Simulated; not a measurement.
**ThMg2 (MgCu2 type): equation of state**

How stiff is ThMg2 (MgCu2 type)? Energies and pressures are computed at volumes on both sides of the relaxed cell and fitted.

Program: an electronic-structure code. Level of theory: DFT PBE, scalar-relativistic, plane waves, PAW. These are calculated values, not measurements.

2 further runs of the same task are left out: 2 set aside as unsound or not needed.

## Step 1: The starting structure

Symmetry: Fd-3m, No. 227, cubic system. Conventional cell: a = 8.558 Å, b = 8.558 Å, c = 8.558 Å, α = 90.00°, β = 90.00°, γ = 90.00°. Th (site symmetry -43m) has 12 Mg at 3.55 Å and 4 Th at 3.71 Å as nearest neighbours. Around Mg (site symmetry -3m) lie 6 Mg at 3.03 Å.

As a file:

```xyz
6
Lattice="0.0000 4.2790 4.2790 4.2790 0.0000 4.2790 4.2790 4.2790 0.0000" Properties=species:S:1:pos:R:3 pbc="T T T"
Th    6.4184    6.4184    6.4184
Th    4.2790    4.2790    4.2790
Mg    1.0697    1.0697    1.0697
Mg    1.0697    3.2092    3.2092
Mg    3.2092    1.0697    3.2092
Mg    3.2092    3.2092    1.0697
```

An earlier run at PBE left this cell at 26.115 Å³/atom and -0.01 GPa (6×6×6 mesh).

Volume factors to run: 0.980, 1.020, 0.960, 1.040, 1.070, 1.100.

## Step 2: Scaling the volume by 0.980

The input, input.yaml:

```yaml
crystal:
  lattice:
    - [0.0, 4.2502332932, 4.2502332932]
    - [4.2502332932, 0.0, 4.2502332932]
    - [4.2502332932, 4.2502332932, 0.0]
  atoms:
    - { symbol: Th, position: [0.75, 0.75, 0.75] }
    - { symbol: Th, position: [0.5, 0.5, 0.5] }
    - { symbol: Mg, position: [0.125, 0.125, 0.125] }
    - { symbol: Mg, position: [0.625, 0.125, 0.125] }
    - { symbol: Mg, position: [0.125, 0.625, 0.125] }
    - { symbol: Mg, position: [0.125, 0.125, 0.625] }
basis:
  ecutwfc: 420
  ecutrho_ratio: 4
kpoints:
  mp_grid: { grid: [6, 6, 6] }
hamiltonian:
  xc: pbe
scf:
  occupations: { method: gaussian, width: 0.05 }
output:
  forces: true
  stress: true
  eigenvalues: true
```

Started as:

```bash
> dft run input.yaml --threads 4 --pin off --max-ram 8192MiB --backend cpu --events-out ev --progress --plain --runs-dir out
```

Output, shortened:

```text
Warning: RAYON_NUM_THREADS=4 ignored (pool sized by the plan → 4); use --threads N
[...]
Pseudopotentials: kind: paw
Pseudopotential: Th, paw, valence charge 12, recommended cutoff 420 eV (normal), Th.paw
Pseudopotential: Mg, paw, valence charge 10, recommended cutoff 420 eV (normal), Mg.paw
Functional definition: PBE
[...]
Crystal: 6 atoms, lattice volume = 153.557 Å³
Basis set: ecut = 420 eV, 2975 PW (Γ), exchange–correlation on 90×90×90 points (8 copies of the dense FFT grid, shifted against one another)
Bands: 39, of which v1, the nominal top of the filled ones, is band 32 counted from 1 (31 counted from 0)
Symmetry: 48 space group operations
Space group: Fd-3m (ITA 227), of the structure as read, at distance tolerance 5.4e-5 Å
k-points: 16 of 216
[...]
SCF iter   1: F=—  HF=-34162.456539 eV  |F-HF|=—  |Δ(HF+E_count)|=         —  Δρ=1.61e-3  dr2=3.08e-3  ethr=1.77e-3  ⟨swp⟩=9.8  Hψ=3028  notcnv=0
[...]
SCF iter   6: F=-34162.457663 eV  HF=-34162.457663 eV  |F-HF|=1.62e-8  |Δ(HF+E_count)|=   6.76e-9  Δρ=3.18e-6  dr2=2.72e-8  ethr=1.56e-10  ⟨swp⟩=12.2  Hψ=2859  notcnv=0
[...]
SCF converged after 6 iterations
Free energy (F): -34162.457663 eV
[...]
E sigma→0 (E₀):  -34162.451479 eV
Entropy (-TS):   -0.012368 eV (-2.061 meV/atom)
Fermi energy:    9.853115 eV
[...]
--- Forces (eV/Å), atoms counted from 1 ---
  atom   1  Th    -0.00000000     0.00000000    -0.00000000
  atom   2  Th     0.00000000    -0.00000000    -0.00000000
  atom   3  Mg     0.00000000    -0.00000000    -0.00000000
  atom   4  Mg     0.00000000    -0.00000000    -0.00000000
  atom   5  Mg     0.00000000    -0.00000000     0.00000000
  atom   6  Mg     0.00000000     0.00000000    -0.00000000
[...]
--- Stress (GPa, compression-positive) ---
        1.053293       0.000000      -0.000000
        0.000000       1.053293      -0.000000
        0.000000      -0.000000       1.053293
  P = ⅓ Tr σ = 1.0533 GPa (10.533 kbar)
--- Band table (eV; the first three rows and the last of 16) ---
[...]
```

Run time: 3.2 s. Hardware: 4 threads of Arm Neoverse N1, shared host; peak memory 0.52 GiB.

In short: volume 25.593 Å³/atom, pressure 1.05 GPa, metallic.

## Step 3: Scaling the volume by 1.020

input.yaml, as its differences from that of step 2:

```diff
@@ -2,5 +2,5 @@
   lattice:
-    - [0.0, 4.2502332932, 4.2502332932]
-    - [4.2502332932, 0.0, 4.2502332932]
-    - [4.2502332932, 4.2502332932, 0.0]
+    - [0.0, 4.3072902129, 4.3072902129]
+    - [4.3072902129, 0.0, 4.3072902129]
+    - [4.3072902129, 4.3072902129, 0.0]
   atoms:
```

Started as:

```bash
> dft run input.yaml --threads 4 --pin off --max-ram 8192MiB --backend cpu --events-out ev --progress --plain --runs-dir out
```

Output, shortened:

```text
Warning: RAYON_NUM_THREADS=4 ignored (pool sized by the plan → 4); use --threads N
[...]
Pseudopotentials: kind: paw
Pseudopotential: Th, paw, valence charge 12, recommended cutoff 420 eV (normal), Th.paw
Pseudopotential: Mg, paw, valence charge 10, recommended cutoff 420 eV (normal), Mg.paw
Functional definition: PBE
[...]
Crystal: 6 atoms, lattice volume = 159.824 Å³
Basis set: ecut = 420 eV, 3119 PW (Γ), exchange–correlation on 90×90×90 points (8 copies of the dense FFT grid, shifted against one another)
Bands: 39, of which v1, the nominal top of the filled ones, is band 32 counted from 1 (31 counted from 0)
Symmetry: 48 space group operations
Space group: Fd-3m (ITA 227), of the structure as read, at distance tolerance 5.4e-5 Å
k-points: 16 of 216
[...]
SCF iter   1: F=—  HF=-34162.457003 eV  |F-HF|=—  |Δ(HF+E_count)|=         —  Δρ=1.34e-3  dr2=2.12e-3  ethr=1.77e-3  ⟨swp⟩=9.9  Hψ=3056  notcnv=0
[...]
SCF iter   6: F=-34162.458050 eV  HF=-34162.458050 eV  |F-HF|=3.12e-9  |Δ(HF+E_count)|=   6.82e-9  Δρ=1.65e-6  dr2=4.60e-9  ethr=1.50e-10  ⟨swp⟩=10.3  Hψ=2910  notcnv=0
[...]
SCF converged after 6 iterations
Free energy (F): -34162.458050 eV
[...]
E sigma→0 (E₀):  -34162.451878 eV
Entropy (-TS):   -0.012342 eV (-2.057 meV/atom)
Fermi energy:    9.382844 eV
[...]
--- Forces (eV/Å), atoms counted from 1 ---
  atom   1  Th     0.00000000     0.00000000     0.00000000
  atom   2  Th     0.00000000     0.00000000     0.00000000
  atom   3  Mg     0.00000000    -0.00000000     0.00000000
  atom   4  Mg     0.00000000     0.00000000     0.00000000
  atom   5  Mg     0.00000000     0.00000000     0.00000000
  atom   6  Mg     0.00000000     0.00000000    -0.00000000
[...]
--- Stress (GPa, compression-positive) ---
       -0.969290      -0.000000       0.000000
        0.000000      -0.969290       0.000000
       -0.000000       0.000000      -0.969290
  P = ⅓ Tr σ = -0.9693 GPa (-9.693 kbar)
--- Band table (eV; the first three rows and the last of 16) ---
[...]
```

It took 2.8 s on 4 threads of Arm Neoverse N1, shared host; peak memory 0.53 GiB.

Read off: volume 26.637 Å³/atom, pressure -0.97 GPa, no gap.

## Step 4: Scaling the volume by 0.960

input.yaml, as its differences from that of step 3:

```diff
@@ -2,5 +2,5 @@
   lattice:
-    - [0.0, 4.3072902129, 4.3072902129]
-    - [4.3072902129, 0.0, 4.3072902129]
-    - [4.3072902129, 4.3072902129, 0.0]
+    - [0.0, 4.2211211926, 4.2211211926]
+    - [4.2211211926, 0.0, 4.2211211926]
+    - [4.2211211926, 4.2211211926, 0.0]
   atoms:
```

Started as:

```bash
> dft run input.yaml --threads 4 --pin off --max-ram 8192MiB --backend cpu --events-out ev --progress --plain --runs-dir out
```

Output, shortened:

```text
Warning: RAYON_NUM_THREADS=4 ignored (pool sized by the plan → 4); use --threads N
[...]
Pseudopotentials: kind: paw
Pseudopotential: Th, paw, valence charge 12, recommended cutoff 420 eV (normal), Th.paw
Pseudopotential: Mg, paw, valence charge 10, recommended cutoff 420 eV (normal), Mg.paw
Functional definition: PBE
[...]
Crystal: 6 atoms, lattice volume = 150.423 Å³
Basis set: ecut = 420 eV, 2891 PW (Γ), exchange–correlation on 80×80×80 points (8 copies of the dense FFT grid, shifted against one another)
Bands: 39, of which v1, the nominal top of the filled ones, is band 32 counted from 1 (31 counted from 0)
Symmetry: 48 space group operations
Space group: Fd-3m (ITA 227), of the structure as read, at distance tolerance 5.3e-5 Å
k-points: 16 of 216
[...]
SCF iter   1: F=—  HF=-34162.424102 eV  |F-HF|=—  |Δ(HF+E_count)|=         —  Δρ=1.73e-3  dr2=3.64e-3  ethr=1.77e-3  ⟨swp⟩=9.6  Hψ=3089  notcnv=0
[...]
SCF iter   6: F=-34162.425866 eV  HF=-34162.425866 eV  |F-HF|=5.06e-9  |Δ(HF+E_count)|=   3.21e-8  Δρ=4.75e-6  dr2=2.90e-8  ethr=1.56e-10  ⟨swp⟩=12.5  Hψ=2876  notcnv=0
[...]
SCF converged after 6 iterations
Free energy (F): -34162.425866 eV
[...]
E sigma→0 (E₀):  -34162.419591 eV
Entropy (-TS):   -0.012551 eV (-2.092 meV/atom)
Fermi energy:    10.102681 eV
[...]
--- Forces (eV/Å), atoms counted from 1 ---
  atom   1  Th    -0.00000000    -0.00000000     0.00000000
  atom   2  Th     0.00000000    -0.00000000     0.00000000
  atom   3  Mg     0.00000000    -0.00000000    -0.00000000
  atom   4  Mg     0.00000000    -0.00000000    -0.00000000
  atom   5  Mg     0.00000000    -0.00000000     0.00000000
  atom   6  Mg     0.00000000    -0.00000000     0.00000000
[...]
--- Stress (GPa, compression-positive) ---
        2.216400       0.000000       0.000000
       -0.000000       2.216400       0.000000
        0.000000      -0.000000       2.216400
  P = ⅓ Tr σ = 2.2164 GPa (22.164 kbar)
--- Band table (eV; the first three rows and the last of 16) ---
[...]
```

Wall time 2.8 s (4 threads of Arm Neoverse N1, shared host); peak memory 0.49 GiB.

In short: volume 25.070 Å³/atom, pressure 2.22 GPa, no gap.

## Step 5: Scaling the volume by 1.040

input.yaml, as its differences from that of step 4:

```diff
@@ -2,5 +2,5 @@
   lattice:
-    - [0.0, 4.2211211926, 4.2211211926]
-    - [4.2211211926, 0.0, 4.2211211926]
-    - [4.2211211926, 4.2211211926, 0.0]
+    - [0.0, 4.3352604136, 4.3352604136]
+    - [4.3352604136, 0.0, 4.3352604136]
+    - [4.3352604136, 4.3352604136, 0.0]
   atoms:
@@ -25 +25,5 @@
   eigenvalues: true
+  write_density: true
+  write_potential: true
+  elf: true
+  volumetric_format: npy
```

Started as:

```bash
> dft run input.yaml --threads 4 --pin off --max-ram 8192MiB --backend cpu --events-out ev --progress --plain --runs-dir out
```

Output, shortened:

```text
Warning: RAYON_NUM_THREADS=4 ignored (pool sized by the plan → 4); use --threads N
[...]
Pseudopotentials: kind: paw
Pseudopotential: Th, paw, valence charge 12, recommended cutoff 420 eV (normal), Th.paw
Pseudopotential: Mg, paw, valence charge 10, recommended cutoff 420 eV (normal), Mg.paw
Functional definition: PBE
[...]
Crystal: 6 atoms, lattice volume = 162.958 Å³
Basis set: ecut = 420 eV, 3143 PW (Γ), exchange–correlation on 90×90×90 points (8 copies of the dense FFT grid, shifted against one another)
Bands: 39, of which v1, the nominal top of the filled ones, is band 32 counted from 1 (31 counted from 0)
Symmetry: 48 space group operations
Space group: Fd-3m (ITA 227), of the structure as read, at distance tolerance 5.5e-5 Å
k-points: 16 of 216
[...]
SCF iter   1: F=—  HF=-34162.429751 eV  |F-HF|=—  |Δ(HF+E_count)|=         —  Δρ=1.28e-3  dr2=2.30e-3  ethr=1.77e-3  ⟨swp⟩=10.1  Hψ=3133  notcnv=0
[...]
SCF iter   6: F=-34162.430386 eV  HF=-34162.430386 eV  |F-HF|=1.88e-9  |Δ(HF+E_count)|=   4.34e-9  Δρ=1.35e-6  dr2=2.74e-9  ethr=9.91e-11  ⟨swp⟩=14.6  Hψ=4767  notcnv=0
[...]
SCF converged after 6 iterations
Free energy (F): -34162.430386 eV
[...]
E sigma→0 (E₀):  -34162.424158 eV
Entropy (-TS):   -0.012457 eV (-2.076 meV/atom)
Fermi energy:    9.161201 eV
[...]
--- Forces (eV/Å), atoms counted from 1 ---
  atom   1  Th     0.00000000     0.00000000    -0.00000000
  atom   2  Th    -0.00000000    -0.00000000    -0.00000000
  atom   3  Mg     0.00000000     0.00000000     0.00000000
  atom   4  Mg    -0.00000000    -0.00000000    -0.00000000
  atom   5  Mg    -0.00000000     0.00000000     0.00000000
  atom   6  Mg     0.00000000     0.00000000     0.00000000
[...]
--- Stress (GPa, compression-positive) ---
       -1.845750      -0.000000       0.000000
       -0.000000      -1.845750       0.000000
        0.000000      -0.000000      -1.845750
  P = ⅓ Tr σ = -1.8457 GPa (-18.457 kbar)
--- Band table (eV; the first three rows and the last of 16) ---
[...]
```

It took 3.7 s on 4 threads of Arm Neoverse N1, shared host; peak memory 0.54 GiB.

Read off: volume 27.160 Å³/atom, pressure -1.85 GPa, no gap.

Axes a, b and c in the maps are those of this run's conventional cell (a, b, c = 8.671, 8.671, 8.671 Å).

Density in a lattice plane of the grid's cell (edges 8.67 and 8.67 Å, at 0.125 of the third edge), which holds Mg.

Values in e/Å³, 12 rows by 12 columns:
```
0.11 0.10 0.11 0.11 0.11 0.19 0.32 0.18 0.11 0.11 4.37 4.40
0.11 0.11 0.18 0.32 0.19 0.11 0.11 0.11 0.10 0.11 4.40 4.37
0.10 0.11 0.32 0.68 0.32 0.11 0.10 0.11 0.11 0.11 0.11 0.11
0.11 0.11 0.19 0.32 0.18 0.11 0.11 4.37 4.41 0.11 0.10 0.11
0.32 0.19 0.11 0.11 0.11 0.10 0.11 4.40 4.37 0.11 0.11 0.18
0.68 0.32 0.11 0.10 0.11 0.11 0.11 0.11 0.11 0.10 0.11 0.32
0.32 0.18 0.11 0.11 4.37 4.40 0.11 0.10 0.11 0.11 0.11 0.19
0.11 0.11 0.10 0.11 4.40 4.37 0.11 0.11 0.18 0.32 0.19 0.11
0.10 0.11 0.11 0.11 0.11 0.11 0.10 0.11 0.32 0.68 0.32 0.11
0.11 4.37 4.41 0.11 0.10 0.11 0.11 0.11 0.19 0.32 0.18 0.11
0.11 4.40 4.37 0.11 0.11 0.18 0.32 0.19 0.11 0.11 0.11 0.10
0.11 0.11 0.11 0.10 0.11 0.32 0.68 0.32 0.11 0.10 0.11 0.11
```
Columns run along the first of these edges and rows up along the second, over one cell in 12 and 12 even steps from the bottom left corner. Atoms in the plane (fractional): Mg at (0.12, 0.12), Mg at (0.62, 0.62), Mg at (0.38, 0.38), Mg at (0.88, 0.88).

ELF in the same plane.

Ten even steps from '0' (0.07) to '9' (0.62):
```
598876643247863247501310
188643222123332367116461
176323332122234688116461
574236874234667889501310
863258985236862126862126
643247863247501310598876
222123332367116461188643
332122234688116461176323
874234667889501310574236
985236862126862126863258
863247501310598876643247
332367116461188643222123
234688116461176323332122
667889501310574236874234
862126862126863258985236
501310598876643247863247
116461188643222123332367
116461176323332122234688
501310574236874234667889
862126863258985236862126
```
Columns run along the first of these edges and rows up along the second, over one cell in 24 and 20 even steps from the bottom left corner. Atoms in the plane (fractional): Mg at (0.12, 0.12), Mg at (0.62, 0.62), Mg at (0.38, 0.38), Mg at (0.88, 0.88).

Both are smooth fields of the valence electrons: close to the nuclei they are not physical.

Outside the cores ELF peaks at 0.63 between the atoms, 1.7 Å from Mg.

ELF in the plane through atom 1 (Th) and two of its nearest Mg neighbours, 7.2 Å on a side, that atom in the middle and its first bond to the right.

Ten even steps from ' ' (0.02) to '@' (0.82):
```
######********::  ==--::==--  --********######++--
**++====++++++--  ::======..  ==**************++--
..        --++++::  ....    --**##**==----++++++--
..--====..  ==****++--::--++**####**==----==++++==
..======::  --******++======++******++==++++****++
  ::----..  ==++==--::::::::::--==++******######**
::      ..--++==::::--==++==--::::==++**####**==--
**++==++++++==::::++%%@@@@@@%%++::::==****--    ..
++++++++**++--::==%%@@++::++@@%%==::--++==  ::++==
------======::::++@@##..  ..##@@++::--++--  ==--::
::::::------::::==@@@@++::++@@%%==::--++==  ::====
::::::::------::::++%%@@@@@@%%++::::==++**--    ..
::::::::--====--::::--==++++--::::::====++++==----
::::::--==++++++==--::::::::::::::::::::::--==++**
::----==++++++++++++++====--::::::::----::::::==++
--==++++==::....::++****++==::::==**####**==::::==
--++**++::        ::++**++--::--**%%@@@@@@**--::--
--++**++::  ....  ..++**++--::--##@@@@@@@@##--::--
--**##**--..      ::++**++==::::++%%@@@@%%++::::--
```
Atoms in the plane (Å from the middle): Th (0.0, 0.0), Mg (-0.3, 3.6), Mg (3.6, 0.0).

## Step 6: Volume × 1.070

input.yaml, as its differences from that of step 5:

```diff
@@ -2,5 +2,5 @@
   lattice:
-    - [0.0, 4.3352604136, 4.3352604136]
-    - [4.3352604136, 0.0, 4.3352604136]
-    - [4.3352604136, 4.3352604136, 0.0]
+    - [0.0, 4.3765510931, 4.3765510931]
+    - [4.3765510931, 0.0, 4.3765510931]
+    - [4.3765510931, 4.3765510931, 0.0]
   atoms:
@@ -25,5 +25 @@
   eigenvalues: true
-  write_density: true
-  write_potential: true
-  elf: true
-  volumetric_format: npy
```

Started as:

```bash
> dft run input.yaml --threads 4 --pin off --max-ram 8192MiB --backend cpu --events-out ev --progress --plain --runs-dir out
```

Output, shortened:

```text
Warning: RAYON_NUM_THREADS=4 ignored (pool sized by the plan → 4); use --threads N
[...]
Pseudopotentials: kind: paw
Pseudopotential: Th, paw, valence charge 12, recommended cutoff 420 eV (normal), Th.paw
Pseudopotential: Mg, paw, valence charge 10, recommended cutoff 420 eV (normal), Mg.paw
Functional definition: PBE
[...]
Crystal: 6 atoms, lattice volume = 167.659 Å³
Basis set: ecut = 420 eV, 3287 PW (Γ), exchange–correlation on 90×90×90 points (8 copies of the dense FFT grid, shifted against one another)
Bands: 39, of which v1, the nominal top of the filled ones, is band 32 counted from 1 (31 counted from 0)
Symmetry: 48 space group operations
Space group: Fd-3m (ITA 227), of the structure as read, at distance tolerance 5.5e-5 Å
k-points: 16 of 216
[...]
SCF iter   1: F=—  HF=-34162.358320 eV  |F-HF|=—  |Δ(HF+E_count)|=         —  Δρ=1.31e-3  dr2=3.67e-3  ethr=1.77e-3  ⟨swp⟩=10.1  Hψ=3212  notcnv=0
[...]
SCF iter   6: F=-34162.358695 eV  HF=-34162.358695 eV  |F-HF|=9.53e-10  |Δ(HF+E_count)|=   1.85e-9  Δρ=1.81e-6  dr2=4.15e-9  ethr=1.56e-10  ⟨swp⟩=12.3  Hψ=2684  notcnv=0
[...]
SCF converged after 6 iterations
Free energy (F): -34162.358695 eV
[...]
E sigma→0 (E₀):  -34162.352335 eV
Entropy (-TS):   -0.012719 eV (-2.120 meV/atom)
Fermi energy:    8.844378 eV
[...]
--- Forces (eV/Å), atoms counted from 1 ---
  atom   1  Th     0.00000000    -0.00000000     0.00000000
  atom   2  Th     0.00000000     0.00000000    -0.00000000
  atom   3  Mg    -0.00000000    -0.00000000     0.00000000
  atom   4  Mg     0.00000000     0.00000000     0.00000000
  atom   5  Mg     0.00000000     0.00000000     0.00000000
  atom   6  Mg    -0.00000000    -0.00000000     0.00000000
[...]
--- Stress (GPa, compression-positive) ---
       -3.012903       0.000000       0.000000
        0.000000      -3.012903      -0.000000
        0.000000      -0.000000      -3.012903
  P = ⅓ Tr σ = -3.0129 GPa (-30.129 kbar)
--- Band table (eV; the first three rows and the last of 16) ---
[...]
```

Wall time 2.9 s (4 threads of Arm Neoverse N1, shared host); peak memory 0.53 GiB.

This gives: volume 27.943 Å³/atom, pressure -3.01 GPa, a metal on this mesh.

## Step 7: At 1.100 of the relaxed volume

input.yaml, as its differences from that of step 6:

```diff
@@ -2,5 +2,5 @@
   lattice:
-    - [0.0, 4.3765510931, 4.3765510931]
-    - [4.3765510931, 0.0, 4.3765510931]
-    - [4.3765510931, 4.3765510931, 0.0]
+    - [0.0, 4.4170770201, 4.4170770201]
+    - [4.4170770201, 0.0, 4.4170770201]
+    - [4.4170770201, 4.4170770201, 0.0]
   atoms:
```

Started as:

```bash
> dft run input.yaml --threads 4 --pin off --max-ram 8192MiB --backend cpu --events-out ev --progress --plain --runs-dir out
```

Output, shortened:

```text
Warning: RAYON_NUM_THREADS=4 ignored (pool sized by the plan → 4); use --threads N
[...]
Pseudopotentials: kind: paw
Pseudopotential: Th, paw, valence charge 12, recommended cutoff 420 eV (normal), Th.paw
Pseudopotential: Mg, paw, valence charge 10, recommended cutoff 420 eV (normal), Mg.paw
Functional definition: PBE
[...]
Crystal: 6 atoms, lattice volume = 172.359 Å³
Basis set: ecut = 420 eV, 3383 PW (Γ), exchange–correlation on 90×90×90 points (8 copies of the dense FFT grid, shifted against one another)
Bands: 39, of which v1, the nominal top of the filled ones, is band 32 counted from 1 (31 counted from 0)
Symmetry: 48 space group operations
Space group: Fd-3m (ITA 227), of the structure as read, at distance tolerance 5.6e-5 Å
k-points: 16 of 216
[...]
SCF iter   1: F=—  HF=-34162.252761 eV  |F-HF|=—  |Δ(HF+E_count)|=         —  Δρ=1.49e-3  dr2=7.95e-3  ethr=1.77e-3  ⟨swp⟩=10.1  Hψ=3111  notcnv=0
[...]
SCF iter   6: F=-34162.255111 eV  HF=-34162.255111 eV  |F-HF|=5.60e-8  |Δ(HF+E_count)|=   9.84e-9  Δρ=3.57e-6  dr2=7.14e-8  ethr=1.56e-10  ⟨swp⟩=12.8  Hψ=2892  notcnv=0
[...]
SCF converged after 6 iterations
Free energy (F): -34162.255111 eV
[...]
E sigma→0 (E₀):  -34162.248614 eV
Entropy (-TS):   -0.012994 eV (-2.166 meV/atom)
Fermi energy:    8.544942 eV
[...]
--- Forces (eV/Å), atoms counted from 1 ---
  atom   1  Th    -0.00000000     0.00000000     0.00000000
  atom   2  Th    -0.00000000    -0.00000000     0.00000000
  atom   3  Mg    -0.00000000     0.00000000     0.00000000
  atom   4  Mg     0.00000000    -0.00000000     0.00000000
  atom   5  Mg    -0.00000000    -0.00000000    -0.00000000
  atom   6  Mg     0.00000000     0.00000000    -0.00000000
[...]
--- Stress (GPa, compression-positive) ---
       -4.023576      -0.000000       0.000000
        0.000000      -4.023576       0.000000
        0.000000       0.000000      -4.023576
  P = ⅓ Tr σ = -4.0236 GPa (-40.236 kbar)
--- Band table (eV; the first three rows and the last of 16) ---
[...]
```

It took 2.9 s on 4 threads of Arm Neoverse N1, shared host; peak memory 0.54 GiB.

This gives: volume 28.727 Å³/atom, pressure -4.02 GPa, a metal on this mesh.

## Step 8: Energy and pressure against volume

Energies have the smearing extrapolated to zero and count from the lowest point.

```tsv
volume (Å³/atom)	energy (meV/atom)	pressure (GPa)	gap (eV)
25.070	7.00	2.22	metal
25.593	1.68	1.05	metal
26.115	0.00	-0.01	metal
26.637	1.62	-0.97	metal
27.160	6.24	-1.85	metal
27.943	18.21	-3.01	metal
28.727	35.50	-4.02	metal
```

volume (Å³/atom), energy (meV/atom) and a bar:
```
    25.07        7.0 ######
    25.59        1.7 #
    26.12        0.0 
    26.64        1.6 #
    27.16        6.2 #####
    27.94       18.2 ###############
    28.73       35.5 ##############################
```

## Step 9: Outcome

| quantity | value |
| --- | --- |
| V0 | 26.112 Å³/atom |
| B0 | 51 GPa |
| B0′ | 3.8 |
| scatter of the fit | 0.002 meV/atom |

**Reading.** The fitted minimum lies at 26.11 Å³/atom, and the bulk modulus is 51 GPa. One per cent of compression takes about 0.51 GPa. These are values at 0 K without zero-point motion. Spin–orbit coupling is left out, though the cell holds Th; in elements this heavy it can shift levels and gaps by tenths of an eV.
